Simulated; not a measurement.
**ThGeO4: what a change of element does**

Level of theory: DFT, PBE, scalar-relativistic, spin polarisation where moments were expected; plane waves to 420 eV with PAW datasets, Gaussian smearing of 0.05 eV.

ThGeO4 was relaxed to zero pressure in the zircon structure.

Symmetry: I4_1/amd, No. 141, tetragonal system. Conventional cell: a = 7.308 Å, b = 7.308 Å, c = 6.597 Å, α = 90.00°, β = 90.00°, γ = 90.00°. Ge (site symmetry -4m2) is surrounded by 4 O at 1.78 Å. Around Th (site symmetry -4m2) lie 8 O at 2.37 to 2.50 Å. O (site symmetry m) has 1 Ge at 1.78 Å as nearest neighbours. Neighbours are those within 15 % of a site's shortest distance, so a longer bond may be listed from one end only.

Results for ThGeO4: a (Å) 7.308, c (Å) 6.597, V (Å³/atom) 14.68, shortest unlike bond (Å) 1.78, gap (eV) 3.88, B0 (GPa) 149, E_f (eV/atom) -2.77.

Problem. All Ge is replaced by Si and the cell relaxed again in the same space group. What comes out?

Solution. ThSiO4: a (Å) 7.197, c (Å) 6.352, V (Å³/atom) 13.71, shortest unlike bond (Å) 1.65, gap (eV) 4.92, B0 (GPa) 156, E_f (eV/atom) -3.34.

The volume changes by −6.6 %, or −2.3 % in mean length, and the shortest unlike bond by -0.13 Å. The bulk modulus goes from 148.8 to 155.8 GPa. The formation energy moves by -0.57 eV/atom, so ThSiO4 is the more strongly bound against its own elements.

The heavy elements are treated without spin–orbit coupling. The gaps are differences of one-electron levels. E_f is the formation energy from the elements run alike, at 0 K, without zero-point energy or any correction for the binding of gas molecules; it is good to about 0.01 eV/atom as a calculation.

All runs used the PAW datasets of the set soft_2.

Wall time of the runs with 12 atoms in the input, where recorded: PBE single point (2 runs), 3.8 to 24 s each; PBE fixed-volume relaxation (14 runs), 4 to 50 s each. They ran on 8 threads (processor not recorded). Each time covers all that its run computed. The program was a development build.
